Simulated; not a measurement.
## How far is this Sb₂Se₃ from the hull?

Computed with DFT PBE, scalar-relativistic, plane waves, PAW. All cells share a 420 eV cutoff and Γ-centred k meshes spaced about 0.3 Å⁻¹ or finer (0.25 for metals, 2π included). No spin polarisation.

Formation energies are uncorrected and refer to the elements' standard structures at the same level.

Temperature and zero-point effects are left out. Weakly bound directions are ill-defined at this level, which has no dispersion term (Pnma), and this can change margins and order among such cells. These runs have no spin–orbit coupling, which can matter for Sb. The reference form of Se is held partly by dispersion forces, which this level lacks.

The competitors are the elements and 2 reference phases of this chemical system (from databases or known types: Sb2Se3, SbSe), relaxed at the same level; other known phases may be missing.

The candidate was reached from: a cell proposed by chemical analogy.

```
Sb Se
1.0
     7.51995    0.00000    0.00000
     0.00000    4.06171    0.00000
    -0.08522    0.00000   10.21531
Sb Se
4 6
Direct
  0.24582 0.75000 0.97901
  0.08773 0.25000 0.64852
  0.75418 0.25000 0.02099
  0.91227 0.75000 0.35148
  0.93874 0.75000 0.83478
  0.40396 0.25000 0.83560
  0.23026 0.75000 0.49085
  0.06126 0.25000 0.16522
  0.59604 0.75000 0.16440
  0.76974 0.25000 0.50915
```

Question: Where does it stand against these competitors?

Answer: Too close to call. Its formation energy is -0.267 eV/atom. The lowest competing phase at this composition is this:

```json
{"phase": "Sb2Se3", "space group": "Pnma (No. 62)", "source": "Materials Project", "share of atoms": "1.0000", "ΔE_f (eV/atom)": "-0.263"}
```

The candidate lies level with this phase within the noise. The candidate matches no cell in the subsets of the Crystallography Open Database and the Materials Project at hand.
